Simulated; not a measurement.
This VTe4Mo structure is the end of a relaxation. The cell was found from a structure generator's guess, not taken from experiment.

Computed with DFT PBE, scalar-relativistic, plane waves, PAW. Cutoff 420 eV, Γ-centred mesh, Gaussian smearing, collinear spin.

```yaml
crystal:
  lattice:
    - [3.57948, 0.00000, 0.00000]
    - [-1.78974, 3.09992, 0.00000]
    - [0.00000, 0.00000, 15.06343]
  atoms:
    - { symbol: V, position: [0.33333, 0.66667, 0.00000] }
    - { symbol: Te, position: [0.33333, 0.66667, 0.38052] }
    - { symbol: Te, position: [0.66667, 0.33333, 0.88327] }
    - { symbol: Te, position: [0.33333, 0.66667, 0.61948] }
    - { symbol: Te, position: [0.66667, 0.33333, 0.11673] }
    - { symbol: Mo, position: [0.66667, 0.33333, 0.50000] }
```

Formation energies are uncorrected and refer to the elements' standard structures at the same level.

Question: Find its symmetry and describe it.

Answer: P-6m2 (No. 187), with V and Mo ordered on 2H molybdenite sites. Conventional cell: a = 3.579 Å, c = 15.063 Å. Around V lie 6 Te at 2.71 Å; Te on its first site is surrounded by 3 Mo at 2.74 Å; Te on its second site has 3 V at 2.71 Å; Mo has 6 Te at 2.74 Å.

Question: How far does it lie from the elements in energy?

Answer: −0.287 eV/atom. It lies below the elements, which doesn't yet make it stable against other compounds or structures.

Question: Is it a metal?

Answer: No, the gap on the 12×12×4 mesh is 0.06 eV.

Question: Which magnetic moments does it keep?

Answer: 0.17 μB per atom net, the space between the atoms included; by site: V 1.0 μB.

The last run used collinear spin, a 12×12×4 mesh (in the run's order of axes) for its 6-atom cell and Gaussian smearing of 0.01 eV. Weakly bound directions are ill-defined at this level, which has no dispersion term. Spin–orbit coupling, which can matter for Te, is left out. The reference form of Te is held partly by dispersion forces, which this level lacks. The magnetic state reached may not be the lowest. Small gaps are read on the mesh alone, and bands can cross between its points. A structure relaxed within its symmetry needn't be a true minimum.

Wall times with 6 atoms in the input, where recorded: PBE single point, 20 s; PBE cell relaxation (2 runs), 79 s to 7.2 min each. They ran on one thread of AMD EPYC 9R45 (Zen 5). Launch command: `dft run input.yaml --threads 1 --pin off --max-ram 2560MiB --backend cpu --events-out ev --progress --plain --runs-dir out`. The times give a sense of scale, and aren't a controlled comparison. The hosts were shared, so the times are rough. The program was a development build.
